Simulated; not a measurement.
Quadrupolar parameters in Te2W under strain

The cell is a structure deposited in the COD, relaxed with PBE at fixed cell and then changed (z stretched by 3 %, ions relaxed).

```
CELL_PARAMETERS angstrom
3.49600 0.00000 0.00000
0.00000 6.28200 0.00000
0.00000 0.00000 14.49210
ATOMIC_POSITIONS crystal
Te 0.50000 0.69711 0.90606
Te 0.00000 0.30289 0.40606
Te 0.00000 0.65145 0.65221
Te 0.50000 0.34855 0.15221
Te 0.50000 0.15725 0.60859
Te 0.00000 0.84275 0.10859
Te 0.00000 0.19040 0.86258
Te 0.50000 0.80960 0.36258
W 0.00000 0.44772 0.01484
W 0.50000 0.55228 0.51484
W 0.50000 0.09217 0.99992
W 0.00000 0.90783 0.49992
```

Atoms are numbered from 1 in the order listed; like atoms form one site, named after its first atom.

All values are calculated (DFT, PBE, plane waves and PAW, scalar-relativistic, 420 eV cutoff, Γ-centred 12×7×3 k-points, Fermi–Dirac smearing 0.05 eV), not measured.

V_zz is the principal component of the electric field gradient with the largest magnitude, η = (V_xx − V_yy)/V_zz and C_Q = eQV_zz/h.

```csv
site,atoms (order as listed),first shell,"V_xx, V_yy, V_zz (10²¹ V/m²)",η,C_Q (MHz)
Te1,"1, 2",3 W at 2.83 Å,"1.24, 22.4, -23.6",0.90,–
Te3,"3, 4",3 W at 2.72–2.73 Å,"0.11, 11.70, -11.80",0.98,–
Te5,"5, 6",3 W at 2.83 Å,"1.30, 22.5, -23.8",0.89,–
Te7,"7, 8",3 W at 2.72–2.74 Å,"-0.36, -11.48, 11.84",0.94,–
W9,"9, 10","6 Te at 2.72–2.83 Å, 2 W at 2.84 Å","1.85, 15.00, -16.84",0.78,–
W11,"11, 12","6 Te at 2.72–2.83 Å, 2 W at 2.84 Å","1.81, 15.17, -16.97",0.79,–
```

Te, W have no stable isotope with a ground-state quadrupole moment in the table, so no C_Q is given.

The run finds no gap above 0.1 eV (a metal, or nearly one), so the gradients can move by 10 % or more with the k-mesh. Without spin–orbit coupling the gradients at and beside Te and W can be off by some per cent, at some sites by more. Where η is near 1 the sign of V_zz means little.

The relaxation (4 steps) took 2.5 min of wall time (9.9 min of CPU time) and 2.2 GiB at its peak, on 4 threads of Intel Xeon Platinum 8375C CPU @ 2.90GHz (Ice Lake) (x86_64; 16 cores open to the job, memory cap 8.0 GiB, no GPU), a shared host with a load of 0.3 a core.
